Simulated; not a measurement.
The calculation used an electronic-structure code, DFT PBE, scalar-relativistic, plane waves, PAW, and for the lanthanide a 4f-in-core norm-conserving potential. Settings: cutoff 690 eV, Γ-centred meshes spaced at most about 0.3 Å⁻¹, and about 0.25 Å⁻¹ or finer for metals (2π included), Gaussian smearing. No spin polarisation.

Each guess is relaxed in cell and atoms at zero pressure, on a coarse mesh first where it starts far from rest and then on a converged one. The steps can't lower the symmetry of the start, but it can rise. Energies are static (0 K, no zero-point motion).

Two unrelaxed guesses for SmO₅:

A.

```
Sm O
1.0
     4.73323    0.00000    0.00000
    -2.36661    4.09910    0.00000
     0.00000    0.00000    3.95111
Sm O
1 5
Cartesian
  0.0000 0.0000 0.0000
  0.0000 2.7327 0.0000
  2.3666 1.3664 0.0000
  2.3666 0.0000 1.9756
  1.1833 2.0495 1.9756
  -1.1833 2.0495 1.9756
```

B.

```
Sm O
1.0
     2.90139    0.00000    0.00000
    -1.45070    2.51268    0.00000
     0.00000    0.00000   10.29562
Sm O
1 5
Cartesian
  1.4507 0.8376 5.1478
  1.4507 0.8376 8.5076
  0.0000 0.0000 0.0000
  1.4507 0.8376 1.7880
  0.0000 0.0000 3.5882
  0.0000 0.0000 6.7074
```

Question: Do they relax into the same structure? If not, which is lower?

Answer: No. B ends lower, by 288 meV/atom. A: P6/mmm at 12.8 Å³/atom → P6/mmm at 12.8 Å³/atom; B: P-6m2 at 12.5 Å³/atom → P-6m2 at 13.9 Å³/atom. Counting O atoms around Sm (those within 1.25 times the shortest such distance or 1.15 times the sum of covalent radii, 1.27 where that leaves under three), the end of A has Sm 6 and the end of B has Sm 8. The end of B holds O–O pairs (shortest 1.26 Å, as in O₂); in the end of A the shortest O–O distance is 1.96 Å. End of A. Conventional cell: a = 3.918 Å, c = 5.797 Å. Sm is surrounded by 6 O at 2.26 Å; O on a site of symmetry -6m2 has 3 Sm at 2.26 Å and 3 O at 2.26 Å; around O on a site of symmetry mmm lie 4 O at 1.96 Å (long against the sum of covalent radii). End of B. Conventional cell: a = 3.919 Å, c = 6.280 Å. Sm has 8 O at 2.40–2.51 Å; around O on a site of symmetry 3m lie 1 O at 1.26 Å, 3 O at 2.35 Å and 1 Sm at 2.51 Å; around O on a site of symmetry -6m2 lie 8 O at 2.34–2.35 Å (long against the sum of covalent radii); 1 more site not described.

Ends held by symmetry can be saddle points. Neither end is the lowest form computed: that has space group P6/mmm (No. 191) and lies 0.61 eV/atom below the better end. Weakly bound directions are ill-defined at this level, which has no dispersion term (P6/mmm), and this can change margins and order among such cells. In P-6m2, P6/mmm an odd number of valence electrons (the lanthanide is held trivalent, its 4f shell in the core) allows no gap without spin; another valence of the lanthanide, a larger cell or a magnetic state could open one. Some types were kept out of the candidates beforehand, so the set may lack a known form.

The lanthanide is trivalent by construction, without f bands, f moments or other valences.
